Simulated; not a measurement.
**What a trial cell of GeS relaxes into**

Theory: DFT PBE, scalar-relativistic, plane waves, PAW. Cutoff 420 eV, Gaussian smearing, Γ-centred meshes. Cell and atoms relax first on a coarse mesh and then on a converged one. In between, the cell is made exact in the group found at 0.06 Å. The steps can't lower the symmetry of their start. No spin polarisation.

The cell of GeS is invented: ordered vacancies on the anion sites of fluorite (F-43m, No. 216) (occupants of the shared sites, in ratio, S: 1, vacant: 1). Lengths were set from tabulated atomic sizes, so they are only a guess.

```cif
data_structure
_symmetry_space_group_name_H-M 'F-43m'
_symmetry_Int_Tables_number 216
_cell_length_a 5.4179
_cell_length_b 5.4179
_cell_length_c 5.4179
_cell_angle_alpha 90.000
_cell_angle_beta 90.000
_cell_angle_gamma 90.000
_cell_volume 159.03
loop_
_atom_site_label
_atom_site_type_symbol
_atom_site_symmetry_multiplicity
_atom_site_Wyckoff_symbol
_atom_site_fract_x
_atom_site_fract_y
_atom_site_fract_z
_atom_site_occupancy
Ge1 Ge 4 a 0.00000 0.00000 0.00000 1
S1 S 4 c 0.25000 0.25000 0.25000 1
```

The zero of energy is the elements' standard structures at the same level; no fitted shifts are applied.

Problem. Which structure results?

Solution. The symmetry stays F-43m (No. 216). The end has the zinc blende type. The volume per atom grows by 42.7 %, from 19.9 to 28.4 Å³. The shortest distance goes from 2.35 Å (Ge–S) to 2.64 Å (Ge–S). The energy falls by about 0.51 eV/atom (the start's value is from the coarse mesh). Conventional cell: a = 6.099 Å. Ge is surrounded by 4 S at 2.64 Å; around S lie 4 Ge at 2.64 Å.

```
Ge S
1.0
     0.00000    3.04951    3.04951
     3.04951    0.00000    3.04951
     3.04951    3.04951    0.00000
Ge S
1 1
Direct
  0.00000 0.00000 0.00000
  0.75000 0.75000 0.75000
```

Problem. Give its energy and gap.

Solution. The formation energy is +0.033 eV/atom. The gap on the 10×10×10 mesh of the 2-atom cell is 0.14 eV.

A positive value: parting into the elements would lower its energy.

The last run used Gaussian smearing of 0.01 eV. Kohn–Sham gaps at this level usually fall short of measured ones. The reference form of S is held partly by dispersion forces, which this level lacks. Small gaps are read on the mesh alone, and bands can cross between its points. Symmetry constrained the relaxation, so the result can be a saddle point.

Wall-clock times with 2 atoms in the input, where recorded: PBE single point, 1.3 s; PBE cell relaxation (2 runs), 10 to 12 s each. They ran on one thread of Arm Neoverse V1. Launch command: `dft run input.yaml --threads 1 --pin off --max-ram 2048MiB --backend cpu --events-out ev --progress --plain --runs-dir out`. The times give a sense of scale, and aren't a controlled comparison. The hosts were shared, so the times are rough. The program was a development build.
